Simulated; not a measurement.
## Energy ranking of Na2In2Sn3 structures

Computed with DFT PBE, scalar-relativistic, plane waves, PAW. All cells share a 420 eV cutoff and Γ-centred k meshes spaced at most about 0.3 Å⁻¹ (about 0.25 or finer for metals, 2π included). No spin polarisation.

Formation energies are uncorrected and refer to the elements' standard structures at the same level. The references include grey tin.

Temperature and zero-point effects are left out. Only the structures computed here compete, so a lower one can exist. For metals, differences of a few meV/atom aren't resolved.

Invented guesses were relaxed alike, and ends that match in structure were merged. ΔE counts from the first row. Coordination counts all near atoms (those within 1.25 times the shortest distance at each site; a plus sign parts nearer from farther groups; a slash parts the counts of unlike sites).

```tsv
#	reached from	type and space group	atoms	Å³/atom	coordination	ΔE (meV/atom)	gap on mesh (eV)
1	random cell	P-4m2 (No. 115)	7	29.5	Na 8/12, In 10, Sn 10/12	0	0.00
2	random cell	P6/mmm (No. 191)	7	28.9	Na 8, In 15, Sn 4+8	13	0.00
3	random cell	P6/mmm (No. 191)	7	29.3	Na 15, In 2+6, Sn 4+8	22	0.00
4	random cell	R3m (No. 160)	7	30.1	Na 7+1/10+9, In 4+6/12+3, Sn 10	42	0.00
5	random cell	P6/mmm (No. 191)	7	29.6	Na 2+6/8, In 12, Sn 6+4	77	0.00
6	Bi2Pd3S2 type (R-3m)	R-3m (No. 166)	7	30.1	Na 4+6, In 8/12, Sn 10	80	0.00
```

The lowest: Space group P-4m2 (No. 115), tetragonal, a = 4.548 Å, c = 9.981 Å. Na on its first site has 4 In at 3.35 Å and 4 Sn at 3.44 Å; Na on its second site has 8 Sn at 3.22–3.31 Å and 4 In at 3.40 Å; around In lie 6 Sn at 3.22–3.40 Å and 4 Na at 3.35–3.40 Å; around Sn on a site of symmetry 2mm lie 4 In at 3.22 Å, 2 Sn at 3.31 Å and 4 Na at 3.31–3.44 Å; Sn on a site of symmetry -4m2 is surrounded by 4 Na at 3.22 Å, 4 Sn at 3.31 Å and 4 In at 3.40 Å. Its energy over the elements is −0.06 eV/atom. Whether it is stable depends on the other phases of the system, which aren't compared here. An observed structure of this formula, if there is one, may be missing.

```
CELL_PARAMETERS angstrom
4.54836 0.00000 0.00000
0.00000 4.54836 0.00000
0.00000 0.00000 9.98102
ATOMIC_POSITIONS crystal
Na 0.00000 0.00000 0.50000
Na 0.00000 0.00000 0.00000
In 0.00000 0.50000 0.25381
In 0.50000 0.00000 0.74619
Sn 0.00000 0.50000 0.75906
Sn 0.50000 0.00000 0.24094
Sn 0.50000 0.50000 0.00000
```

The second: Space group P6/mmm (No. 191), hexagonal, a = 6.142 Å, c = 6.197 Å. Na has 2 Na at 3.05–3.15 Å, 6 Sn at 3.45 Å and 6 In at 3.86 Å; In has 3 In at 3.55 Å, 6 Sn at 3.57 Å and 6 Na at 3.86 Å; Sn has 4 Sn at 3.07 Å, 4 Na at 3.45 Å and 4 In at 3.57 Å. Counting all near atoms, the first has Na 8/12, In 10, Sn 10/12 and the second has Na 8, In 15, Sn 4+8. Cells relaxed within their symmetry can be saddle points.

```cif
data_structure
_symmetry_space_group_name_H-M 'P6/mmm'
_symmetry_Int_Tables_number 191
_cell_length_a 6.1422
_cell_length_b 6.1422
_cell_length_c 6.1968
_cell_angle_alpha 90.000
_cell_angle_beta 90.000
_cell_angle_gamma 120.000
_cell_volume 202.46
loop_
_atom_site_label
_atom_site_type_symbol
_atom_site_symmetry_multiplicity
_atom_site_Wyckoff_symbol
_atom_site_fract_x
_atom_site_fract_y
_atom_site_fract_z
_atom_site_occupancy
Na1 Na 2 e 0.00000 0.00000 0.24599 1
In1 In 2 c 0.33333 0.66667 0.00000 1
Sn1 Sn 3 g 0.50000 0.00000 0.50000 1
```

Some types were kept out of the candidates beforehand, so the set may lack a known form.
